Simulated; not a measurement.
A generator proposed this cell of ZnInO₃.

```yaml
crystal:
  lattice:
    - [4.11236, 0.00000, 0.00000]
    - [-2.05618, 3.56141, 0.00000]
    - [0.00000, 0.00000, 9.49950]
  atoms:
    - { symbol: Zn, position: [0.00000, 0.00000, 0.88108] }
    - { symbol: Zn, position: [0.00000, 0.00000, 0.11892] }
    - { symbol: In, position: [0.00000, 0.00000, 0.59655] }
    - { symbol: In, position: [0.00000, 0.00000, 0.40345] }
    - { symbol: O, position: [0.50000, 0.00000, 0.50000] }
    - { symbol: O, position: [0.00000, 0.50000, 0.50000] }
    - { symbol: O, position: [0.50000, 0.50000, 0.50000] }
    - { symbol: O, position: [0.50000, 0.00000, 0.00000] }
    - { symbol: O, position: [0.00000, 0.50000, 0.00000] }
    - { symbol: O, position: [0.50000, 0.50000, 0.00000] }
```

Level of theory: DFT PBE, scalar-relativistic, plane waves, PAW. Plane waves to 420 eV, a k mesh through Γ of 6×6×2 on the computed 10-atom cell and Gaussian smearing (0.10 eV); no spin polarisation.

Energies over the elements count from the elements' standard structures at the same level (O₂ as a molecule), with no fitted energy shifts.

Problem. Estimate its pressure, forces and energy as it stands.

Solution. The pressure is 36.3 GPa (the mean over three directions, positive in compression), the largest force is 37.03 eV/Å, and the energy is +1.34 eV/atom against the elements. The shortest distance is 1.83 Å, so close that the PAW spheres overlap strongly and these values are rough.

Problem. How much does it gain on relaxing, and where does it end?

Solution. Relaxing gains about 1.0 eV/atom (the start's value is from the coarse mesh, so the gain is rough) in 19 ionic steps and ends at +0.31 eV/atom on the finer mesh. The symmetry stays P6/mmm (No. 191). The volume per atom grows by 12.1 %, from 13.9 to 15.6 Å³. The shortest distance goes from 1.83 Å (In–In) to 2.08 Å (O–O). Conventional cell: a = 4.152 Å, c = 10.443 Å. Zn is surrounded by 6 O at 2.41 Å, 1 Zn at 2.45 Å and 1 In at 2.58 Å; around In lie 6 O at 2.51 Å, 1 Zn at 2.58 Å and 1 In at 2.83 Å; O on its first site is surrounded by 4 O at 2.08 Å and 4 In at 2.51 Å; 1 more site not described.

The last run used a 12×12×4 mesh (in the run's order of axes) for its 10-atom cell and Gaussian smearing of 0.10 eV. The relaxation can't lower the symmetry of the start. Symmetry constrained the relaxation, so the result can be a saddle point. Another cell of ZnInO3 relaxed alike but with spin, in P6_3/mmc, lies 1.45 eV/atom lower, so this cell isn't the stable form at this level.

Wall-clock times with 10 atoms in the input, where recorded: PBE single point (3 runs), 2.2 to 12 s each; PBE cell relaxation (3 runs), 26 to 78 s each. They ran on one thread of AMD EPYC 9R45 (Zen 5). Launch command: `dft run input.yaml --threads 1 --pin off --max-ram 2560MiB --backend cpu --events-out ev --progress --plain --runs-dir out`. This isn't a like-for-like benchmark. The hosts were shared, and the program was a development build.
